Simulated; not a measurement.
## Charge transition levels of an added N started as a split pair with a N atom in zincblende BN

Supercell of 65 atoms (a = 7.212 Å, b = 7.212 Å, c = 7.212 Å, α = 90.00°, β = 90.00°, γ = 90.00°), the single k point (¼, ¼, ¼) without its symmetry partners, the program with PAW and plane waves, without spin–orbit coupling. Each charge state was relaxed with PBEsol; other functionals are single points on PBEsol atoms; where several starts ran, each row takes the lowest. The valence top and gap of the host come from its small cell on a dense mesh, with the band extrema sought between the mesh points, lined up by the mean potential. Energies hold the monopole and alignment terms (assumed dielectric constant 7.1) and put the Fermi level at the host's valence top.

PBEsol (host gap 4.30 eV):

```csv
charge,energy less that of q = +1 (eV),moment (μB),nearest atoms to the placed atom or the middle of the vacant sites (Å)
+1,0.000,0 (no spin),"N 1.23, B 1.47, B 1.48, N 2.19"
0,0.941,1.0,"N 1.27, B 1.43, B 1.43, B 2.20"
−1,3.818,0 (no spin),"N 1.31, B 1.40, B 1.40, B 2.18"
−2*,10.090,1.0,"N 1.31, B 1.40, B 1.40, B 2.20"
−3*,16.914,0 (no spin),"N 1.31, B 1.41, B 1.41, B 2.21"
```

Question: Where do the PBEsol transition levels lie? A level (q/q′) is [E(q′) − E(q)]/(q − q′).

Answer: Among the charges computed, from the valence top: (+1/0) at 0.94 eV; (0/−1) at 2.88 eV; (−1/−2) at 6.27 eV (with a starred state), above the gap; (−2/−3) at 6.82 eV (with a starred state), above the gap.

HSE06 (host gap 5.80 eV):

| charge | energy less that of q = +1 (eV) | moment (μB) | nearest atoms to the placed atom or the middle of the vacant sites (Å) |
| --- | --- | --- | --- |
| +1 | 0.000 | 0 (no spin) | N 1.23, B 1.47, B 1.48, N 2.19 |
| 0 | 1.388 | 1.0 | N 1.27, B 1.43, B 1.43, B 2.20 |
| −1 | 5.007 | 0 (no spin) | N 1.31, B 1.40, B 1.40, B 2.18 |

Question: Where do the HSE06 transition levels lie? A level (q/q′) is [E(q′) − E(q)]/(q − q′).

Answer: Among the charges computed, from the valence top: (+1/0) at 1.39 eV; (0/−1) at 3.62 eV.

Question: By HSE06 the formation energies against the elements at the valence top are 7.96 eV (q = +1), 9.34 eV (q = 0), 12.97 eV (q = −1). Which of these states is stable with the Fermi level 2.90 eV above the valence top?

Answer: E(q) + q·E_F gives 10.86 eV (q = +1), 9.34 eV (q = 0), 10.07 eV (q = −1), so q = 0.

* the charge sits partly or wholly in a band of the host, so this cell can't place a level with this state, and a match or miss with it says little.

A level within a few tenths of an eV of an edge may be shallow, or near the edge only because that functional's gap is too small. A cell of this size at one k point can't place a shallow carrier.

Semilocal functionals tend to spread a hole or an electron that a hybrid traps, and a hybrid on PBEsol atoms lacks the distortion that traps it.

Each state relaxed from few starts and may have missed a lower structure; the structure can change with the charge, also beyond the atoms listed.

The alignment term reaches 0.69 eV here, and the levels are uncertain by a good part of that.

By PBEsol the host's top filled band at this k point lies 0.38 eV below the valence top and its lowest empty band 1.15 eV above the conduction edge. A charge in those bands shifts the levels by as much, and the point-charge term doesn't apply to it.

A level outside the gap means that one of its two charge states isn't stable for a Fermi level in the gap, in this cell.

The added N is amphoteric: in both functionals its donor level lies deep in the lower part of the gap and its acceptor level in the upper half, with a wide neutral window between them. It should therefore trap carriers of either sign rather than dope the crystal.

From q = +1 to −1 the N–N distance grows from 1.23 to 1.31 Å while the nearest B–N contacts shorten. This suggests that the added electrons enter an orbital of N–N π* character, weakening that bond while the more electron-rich N binds its B neighbours more tightly. The neutral moment of 1.0 μB fits one unpaired electron in such an orbital, so this state should be paramagnetic.

The HSE06 formation energies remain high throughout the gap, so the defect is more likely a product of irradiation or implantation than of equilibrium growth. A triplet at q = +1 wasn't tested; if lower in energy, it would raise the donor level.

Wall-clock times, where recorded: PBEsol single point (2 runs, 2 to 12 atoms), 0.5 to 3.6 s each on 7 to 8 threads, plus one NVIDIA GB300 GPU for one of the runs; PBEsol relaxation (5 runs, 65 atoms), 5.1 to 7.4 s each on one NVIDIA GB200 GPU, with 8 threads; HSE06 single point (5 runs, 2 to 65 atoms), 5 s to 12 min each on 7 to 8 threads, plus one NVIDIA GB200 or GB300 GPU for 4 of the runs. They ran on 7 to 8 threads of Arm Neoverse V2 (where recorded), plus one NVIDIA GB200 or GB300 GPU for 10 of the runs. Launch command of the longest: `dft run in.yaml --threads 8 --pin off --max-ram 118750MiB --runs-dir r --events-out ev --progress --plain --backend cuda --devices 0,`. Each time covers all that its run computed. Some machines were shared, and the program was a development build.
